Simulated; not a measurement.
Computed with DFT PBE, scalar-relativistic, plane waves, PAW. Settings: cutoff 420 eV, Γ-centred meshes spaced at most about 0.3 Å⁻¹, and about 0.25 Å⁻¹ or finer for metals (2π included), Gaussian smearing. No spin polarisation.

Temperature and zero-point effects are left out.

Two relaxed structures of LaAg₄O₂:

A.

```cif
data_structure
_symmetry_space_group_name_H-M 'C2/m'
_symmetry_Int_Tables_number 12
_cell_length_a 5.6990
_cell_length_b 7.7292
_cell_length_c 6.3108
_cell_angle_alpha 90.000
_cell_angle_beta 102.291
_cell_angle_gamma 90.000
_cell_volume 271.61
loop_
_atom_site_label
_atom_site_type_symbol
_atom_site_symmetry_multiplicity
_atom_site_Wyckoff_symbol
_atom_site_fract_x
_atom_site_fract_y
_atom_site_fract_z
_atom_site_occupancy
La1 La 2 c 0.00000 0.00000 0.50000 1
Ag1 Ag 8 j 0.40491 0.81989 0.17905 1
O1 O 4 f 0.25000 0.25000 0.50000 1
```

B.

```cif
data_structure
_symmetry_space_group_name_H-M 'P-4m2'
_symmetry_Int_Tables_number 115
_cell_length_a 3.7778
_cell_length_b 3.7778
_cell_length_c 10.1429
_cell_angle_alpha 90.000
_cell_angle_beta 90.000
_cell_angle_gamma 90.000
_cell_volume 144.76
loop_
_atom_site_label
_atom_site_type_symbol
_atom_site_symmetry_multiplicity
_atom_site_Wyckoff_symbol
_atom_site_fract_x
_atom_site_fract_y
_atom_site_fract_z
_atom_site_occupancy
La1 La 1 c 0.50000 0.50000 0.50000 1
Ag1 Ag 2 g 0.50000 0.00000 0.21318 1
Ag2 Ag 1 b 0.50000 0.50000 0.00000 1
Ag3 Ag 1 a 0.00000 0.00000 0.00000 1
O1 O 2 g 0.50000 0.00000 0.62845 1
```

Question: Which would you expect to be lower, and how large is the difference?

Answer: A is lower, by 30 meV/atom. A has space group C2/m (No. 12), 19.4 Å³/atom and no gap on its mesh; B has space group P-4m2 (No. 115), 20.7 Å³/atom and no gap. Counting Ag or La atoms around O (for each partner element, those within 1.25 times its shortest distance or 1.15 times the sum of covalent radii, where it is the nearest in units of that sum or under 1.3; a plus sign parts groups by distance over the sum of covalent radii), A has O 2+4 and B has O 2. The denser one is the lower, and pressure would at first widen the difference. In A, La has 4 O at 2.40 Å, 4 Ag at 3.17 Å and 8 Ag at 3.65–3.82 Å; around Ag lie 2 O at 2.44–2.56 Å, 3 Ag at 2.71–2.78 Å, 2 Ag at 3.05 Å, 1 La at 3.17 Å and 2 La at 3.65–3.82 Å; O is surrounded by 2 La at 2.40 Å, 4 Ag at 2.44–2.56 Å and 2 O at 2.85 Å. In B, La has 4 O at 2.29 Å, 4 Ag at 3.47 Å and 4 La at 3.78 Å; Ag on a site of symmetry 2mm has 4 Ag at 2.87 Å, 4 O at 3.12 Å, 2 La at 3.47 Å and 4 Ag at 3.78 Å; O has 2 La at 2.29 Å and 4 Ag at 3.12 Å; 2 more sites not described. Both come from invented guesses. The lowest form computed isn't among them: it has space group R-3m (No. 166), 18.4 Å³/atom and lies 232 meV/atom below the best shown.

The k mesh leaves some 4 meV/atom of noise in the energy of each metallic cell. In C2/m, P-4m2 an odd number of electrons in the primitive cell allows no gap without spin; a larger cell or a magnetic state could open one. A magnetic state wasn't ruled out in cells without spin, among them C2/m, P-4m2. Cells relaxed within their symmetry can be saddle points. Some candidate types were left out of the draw beforehand, so a known form may be missing.
